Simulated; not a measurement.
Theory: DFT PBE, scalar-relativistic, plane waves, PAW. All cells share a 420 eV cutoff and Γ-centred k meshes spaced about 0.3 Å⁻¹ or finer (0.25 for metals, 2π included). Collinear spin where magnetic atoms keep a moment.

Temperature and zero-point effects are left out.

Two relaxed structures of Mg4FeO3:

A. (ferromagnetic moments up to 2.6 μB)

```xyz
16
Lattice="2.9682 0.0000 0.0000 0.0000 2.9682 0.0000 0.0000 0.0000 21.0884" Properties=species:S:1:pos:R:3 pbc="T T T"
Mg    0.0000    1.4841   20.0138
Mg    1.4841    0.0000   17.8724
Mg    0.0000    1.4841   15.6772
Mg    1.4841    0.0000    1.0746
Mg    0.0000    1.4841    3.2160
Mg    1.4841    0.0000    5.4112
Mg    0.0000    1.4841   11.8141
Mg    1.4841    0.0000    9.2744
Fe    1.4841    0.0000   13.6233
Fe    0.0000    1.4841    7.4652
O     0.0000    1.4841   17.8629
O     1.4841    0.0000   20.0157
O     1.4841    0.0000   15.7431
O     1.4841    0.0000    3.2255
O     0.0000    1.4841    1.0728
O     0.0000    1.4841    5.3453
```

B. (ferromagnetic moments up to 2.4 μB)

```xyz
8
Lattice="2.6735 0.0000 0.0000 0.0000 2.6735 0.0000 0.0000 0.0000 12.1627" Properties=species:S:1:pos:R:3 pbc="T T T"
Mg    0.0000    0.0000   10.0583
Mg    0.0000    0.0000    2.1044
Mg    0.0000    0.0000    4.7505
Mg    0.0000    0.0000    7.4122
Fe    1.3368    1.3368    0.0000
O     1.3368    1.3368    3.4181
O     1.3368    1.3368    6.0814
O     1.3368    1.3368    8.7446
```

Question: Which form is favoured at zero pressure, and by what margin per atom?

Answer: A is lower, by 0.48 eV/atom. A has space group P4/nmm (No. 129), 11.6 Å³/atom and no gap on its mesh; B has space group P4/mmm (No. 123), 10.9 Å³/atom and no gap. Counting O atoms around Fe and Mg (those within 1.25 times the shortest such distance or 1.15 times the sum of covalent radii, 1.27 where that leaves under three; the shortest distance is added where it exceeds 1.18 times the sum of covalent radii; a slash parts the counts of unlike sites), A has Mg 4 from 4.5 Å/5/6, Fe 1 and B has Mg 4/8, Fe 2 from 3.4 Å. The lower one is the more open, so pressure narrows the difference. In A, Mg on its first site is surrounded by 6 O at 2.10–2.15 Å; Fe has 1 O at 2.12 Å and 8 Mg at 2.77–2.94 Å; around O on its first site lie 6 Mg at 2.10–2.19 Å; 5 more sites not described. In B, around Mg on its first site lie 4 O at 2.30 Å, 5 Mg at 2.65–2.67 Å and 4 Fe at 2.83 Å; Fe is surrounded by 4 Fe at 2.67 Å and 8 Mg at 2.83 Å; O on a site of symmetry 4mm has 8 Mg at 2.30–2.31 Å and 5 O at 2.66–2.67 Å; 2 more sites not described. Both come from trial cells of a structure search.

No Hubbard U is applied to the 3d shell of Fe. The magnetic state reached may not be the lowest. Cells relaxed within their symmetry can be saddle points. Some types were kept out of the candidates beforehand, so the set may lack a known form.

Of two of the runs behind this (PBE cell relaxation; inputs of 8 to 16 atoms), the shorter took 4.3 min of wall time and the longer 12 min, on one thread of Intel Xeon Platinum 8259CL (Skylake/Cascade Lake). Launch command: `dft run input.yaml --threads 1 --pin off --max-ram 2560MiB --backend cpu --events-out ev --progress --plain --runs-dir out`. The hosts were shared, so the times are rough. The program was a development build.
